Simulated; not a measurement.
Input

```yaml
crystal:
  lattice:
    - [3.4315615435, 0.0, 0.0]
    - [0.0, 3.4315615435, 0.0]
    - [0.0, 0.0, 3.4315615435]
  atoms:
    - { symbol: La, position: [0.0, 0.0, 0.0] }
hamiltonian:
  xc: pbe
  pseudopotentials:
    kind: paw
    paw:
      La: "pseudopotentials/La.paw"
basis:
  ecutwfc: 420
  fft_grid_basis: typed
kpoints:
  mp_grid: { grid: [9, 9, 9], shift: [0, 0, 0] }
magnetization:
  spin_polarized: false
scf:
  occupations: { method: fermi_dirac, width: 0.1 }
relax:
  max_steps: 60
  f_tol: 0.01
  cell: {}
```

and its output:

```
Engine: dft, x86_64-unknown-linux-gnu
Pseudopotentials: kind: paw
Pseudopotential: La, paw, valence charge 11, recommended cutoff 420 eV (normal) 
Functional definition: PBE
  parameter kappa = 0.804
  parameter beta = 0.06672455060314922
  exchange = pbe_x(kappa = kappa, mu = beta*pi^2/3)
  correlation = pbe_c(beta = beta)
Crystal: 1 atoms, lattice volume = 40.409 Å³
Basis set: ecut = 420 eV, 751 PW (Γ), exchange–correlation on 48×48×48 points (8 copies of the dense FFT grid, shifted against one another)
Bands: 10, of which v1, the nominal top of the filled ones, is band 6 counted from 1 (5 counted from 0)
Symmetry: 48 space group operations
Space group: Pm-3m (ITA 221), of the structure as read, at distance tolerance 3.4e-5 Å
k-points: 35 of 729
Non-local potential: La, projectors of the file, l = 0: 3, l = 1: 2, l = 2: 2, l = 3: 3
PAW form: soft (Blöchl's): semilocal exchange-correlation on the pseudo side does not see the compensation charge
PAW one-centre angular grid: La, 590 points (default); XC on 64 Gauss nodes
Initial density: superposition of atomic densities (neutral atoms: chi_scale 0, normalization atom), corrected by the library's trained network
Initial wavefunctions: pseudopotential atomic-orbital guess
Functional: x = pbe(κ = 0.804, μ = 0.2195149727645171), c = pbe(β = 0.06672455060314922)
SCF iter   1: F=—  HF=-6249.608430 eV  |F-HF|=—  |Δ(HF+E_count)|=         —  Δρ=1.55e-3  dr2=7.41e-4  ethr=1.77e-3  ⟨swp⟩=3.9  Hψ=1665  notcnv=0
SCF iter   2: F=—  HF=-6249.608675 eV  |F-HF|=—  |Δ(HF+E_count)|=   2.45e-4  Δρ=1.02e-3  dr2=3.45e-4  ethr=6.74e-6  ⟨swp⟩=2.1  Hψ=810  notcnv=0
SCF iter   3: F=—  HF=-6249.608989 eV  |F-HF|=—  |Δ(HF+E_count)|=   3.14e-4  Δρ=2.71e-4  dr2=3.28e-5  ethr=3.14e-6  ⟨swp⟩=2.1  Hψ=433  notcnv=0
SCF iter   4: F=—  HF=-6249.609006 eV  |F-HF|=—  |Δ(HF+E_count)|=   1.70e-5  Δρ=1.26e-4  dr2=2.24e-6  ethr=2.98e-7  ⟨swp⟩=2.3  Hψ=551  notcnv=0
SCF iter   5: F=—  HF=-6249.609007 eV  |F-HF|=—  |Δ(HF+E_count)|=   1.54e-6  Δρ=4.04e-5  dr2=2.37e-7  ethr=2.04e-8  ⟨swp⟩=1.9  Hψ=417  notcnv=0
SCF iter   6: F=-6249.609008 eV  HF=-6249.609008 eV  |F-HF|=2.13e-9  |Δ(HF+E_count)|=   2.68e-7  Δρ=3.05e-6  dr2=1.63e-9  ethr=9.09e-10  ⟨swp⟩=4.7  Hψ=1173  notcnv=0
SCF 1 converged in 6 iterations: F = -6249.609008 eV  dr2 = 1.63e-9
relax step   1: F+E_penalty+E_count = -6249.60900762 eV  Δ(F+E_penalty+E_count) = +0.000e0 eV  max|allowed force component| = 0.000e0 eV/Å  Δτ_max = 0.0000 Å  P = -1.885 GPa  Ω = 40.409 Å³  (6 SCF iters, dr2 threshold 1.00e-7 eV, accepted)
Crystal: 1 atoms, lattice volume = 38.253 Å³
...
SCF iter   4: F=-6249.631744 eV  HF=-6249.631744 eV  |F-HF|=1.17e-10  |Δ(HF+E_count)|=   6.64e-8  Δρ=9.47e-7  dr2=1.40e-10  ethr=2.85e-10  ⟨swp⟩=3.8  Hψ=1308  notcnv=0
SCF 4 converged in 4 iterations: F = -6249.631744 eV  dr2 = 1.40e-10
relax step   4: F+E_penalty+E_count = -6249.63174425 eV  Δ(F+E_penalty+E_count) = -5.547e-5 eV  max|allowed force component| = 0.000e0 eV/Å  Δτ_max = 0.0000 Å  P = -0.005 GPa  Ω = 36.822 Å³  energy of the carried Pulay correction = +8.372e-5 eV  (4 SCF iters, dr2 threshold 3.13e-8 eV, accepted)
Initial wavefunctions: pseudopotential atomic-orbital guess (no wavefunctions were taken with the density)
iter 1 solved again at ethr=4.27e-8 eV; its pass at ethr=3.10e-3 eV (dr2=4.70e-6 eV) is discarded
SCF iter   1: F=—  HF=-6249.631615 eV  |F-HF|=—  |Δ(HF+E_count)|=         —  Δρ=3.88e-5  dr2=6.95e-8  ethr=4.27e-8  ⟨swp⟩=3.0  Hψ=2861  notcnv=0
SCF iter   2: F=—  HF=-6249.631631 eV  |F-HF|=—  |Δ(HF+E_count)|=   1.59e-5  Δρ=1.96e-5  dr2=1.63e-8  ethr=6.31e-10  ⟨swp⟩=2.5  Hψ=562  notcnv=0
SCF iter   3: F=—  HF=-6249.631631 eV  |F-HF|=—  |Δ(HF+E_count)|=   8.08e-8  Δρ=1.87e-6  dr2=1.42e-9  ethr=1.48e-10  ⟨swp⟩=2.0  Hψ=556  notcnv=0
SCF iter   4: F=—  HF=-6249.631631 eV  |F-HF|=—  |Δ(HF+E_count)|=  2.63e-10  Δρ=3.52e-7  dr2=1.56e-11  ethr=1.29e-11  ⟨swp⟩=2.5  Hψ=566  notcnv=0
SCF iter   5: F=-6249.631631 eV  HF=-6249.631631 eV  |F-HF|=1.82e-12  |Δ(HF+E_count)|=  1.09e-11  Δρ=3.96e-8  dr2=1.55e-13  ethr=1.00e-12  ⟨swp⟩=5.1  Hψ=1345  notcnv=0
SCF 5 converged in 5 iterations: F = -6249.631631 eV  dr2 = 1.55e-13
relax step   5: F+E_penalty+E_count = -6249.63163150 eV  Δ(F+E_penalty+E_count) = +1.128e-4 eV  max|allowed force component| = 0.000e0 eV/Å  Δτ_max = 0.0000 Å  P = -0.002 GPa  Ω = 36.822 Å³  stress off target by 1.63e-3 GPa  SCF on the basis re-selected at this cell (its energy is not comparable with the rows above)  (5 SCF iters)
basis re-selected at this cell: Δ(F+E_penalty+E_count) = +1.128e-4 eV, ΔP = +0.003 GPa vs the last step (what re-selecting the basis moved, of the pressure what is left beyond the Pulay correction that the steps carried, after the strain that the cell walked since its last selection, with what the two solves' SCF thresholds leave and, on support functions, any second-order correction that the steps lacked; it is no measure of the basis error at this ecutwfc). This SCF's stress stands 1.63e-3 GPa from its target on what of the cell is left free (relax.cell.stress_tol is 5.00e-2 GPa) and its largest allowed force component is 0.00e0 eV/Å (relax.f_tol is 1.00e-2 eV/Å): within both
SCF converged after 5 iterations
Free energy (F): -6249.631631 eV
Harris-Foulkes:  -6249.631631 eV  (|F-HF|=1.82e-12)
Internal energy: -6249.569345 eV  (E = F + TS)
E sigma→0 (E₀):  -6249.600488 eV
Entropy (-TS):   -0.062287 eV (-62.287 meV/atom)
Fermi energy:    11.012235 eV
--- Per-component energies (eV) ---
  E_band       = -46.492745
  E_kinetic    = 194.532666
  E_local      = -355.696342  (includes V_loc(G=0)·N_el)
  E_nonlocal   = 94.983475
  E_hartree    = 115.278873
  E_xc         = -139.596137
  E_vxc        = -147.996415  (∫ρ·V_xc dr)
  E_paw        = -5416.093531  (= ΣΔE_a)
  E_vpaw       = -62.873880  (= ΣTr[D̂ρ^β])
  E_aug_tail   = -0.000000  (compensation charges beyond the density's cutoff)
  E_ewald      = -742.978351
  E_smearing   = -0.062287  (= −TS)
  E_closure    = 0.000000  (closes the sum)
  Σ components = -6249.631631   (vs F -6249.631631, Δ=0.00e0)
--- Forces (eV/Å), atoms counted from 1 ---
  atom   1  La     0.00000000     0.00000000    -0.00000000
  max |Σ_I F_I| component: 4.11e-33 eV/Å
--- Stress (GPa, compression-positive) ---
       -0.001629       0.000000      -0.000000
        0.000000      -0.001629       0.000000
       -0.000000       0.000000      -0.001629
  P = ⅓ Tr σ = -0.0016 GPa (-0.016 kbar)
--- Relaxed structure (4 steps of the walk, 4 accepted, 1 SCFs on fresh bases) ---
  F+E_penalty+E_count = -6249.63163150 eV   max|allowed force component| = 0.000e0 eV/Å   (the final SCF, on the basis selected at the relaxed cell)
  cell:  # Å, volume = 36.8220 Å³
    - [3.3268704348079647, -6.740754805355326e-34, -5.135813185032629e-34]
    - [-2.8888949165808534e-34, 3.3268704348079643, -1.2839532962581572e-34]
    - [-5.135813185032629e-34, -1.2839532962581572e-34, 3.3268704348079643]
  atoms:
    - { symbol: La, position: [0.0, 0.0, 0.0] }
```

Timing: the PBE relaxation behind this took 7.8 s of wall time on one thread (processor not recorded). The program was a development build.
